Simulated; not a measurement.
Problem. Write an input for a single-point calculation of HgO with PBEsol (scalar-relativistic), a cutoff of 420 eV (density cutoff 4 times that), a Γ-centred 10×10×10 mesh and Gaussian smearing of 0.05 eV, without spin polarisation. Forces, stress and eigenvalues are wanted. The structure:
```
CELL_PARAMETERS angstrom
0.0000000000 2.6267127847 2.6267127847
2.6267127847 0.0000000000 2.6267127847
2.6267127847 2.6267127847 0.0000000000
ATOMIC_POSITIONS crystal
Hg 0.0000000000 0.0000000000 0.0000000000
O 0.2500000000 0.2500000000 0.2500000000
```

Solution. 
```yaml
crystal:
  lattice:
    - [0.0, 2.6267127847, 2.6267127847]
    - [2.6267127847, 0.0, 2.6267127847]
    - [2.6267127847, 2.6267127847, 0.0]
  atoms:
    - { symbol: Hg, position: [0.0, 0.0, 0.0] }
    - { symbol: O, position: [0.25, 0.25, 0.25] }
basis:
  ecutwfc: 420
  ecutrho_ratio: 4
kpoints:
  mp_grid: { grid: [10, 10, 10] }
hamiltonian:
  xc: pbesol
scf:
  occupations: { method: gaussian, width: 0.05 }
output:
  forces: true
  stress: true
  eigenvalues: true
```

Run as written, it has 26 valence electrons, 725 plane waves at Γ, 24 symmetry operations and 47 irreducible k-points; it took 6 SCF iterations in all. 

The start was a prototype's sites filled with these elements. The Crystallography Open Database lists the compound in space groups Imm2, Pnma, so this is a trial structure.

Timing: the PBEsol single point behind this (2 atoms in its input) took 1.3 s on 4 threads (processor not recorded). The program was a development build.
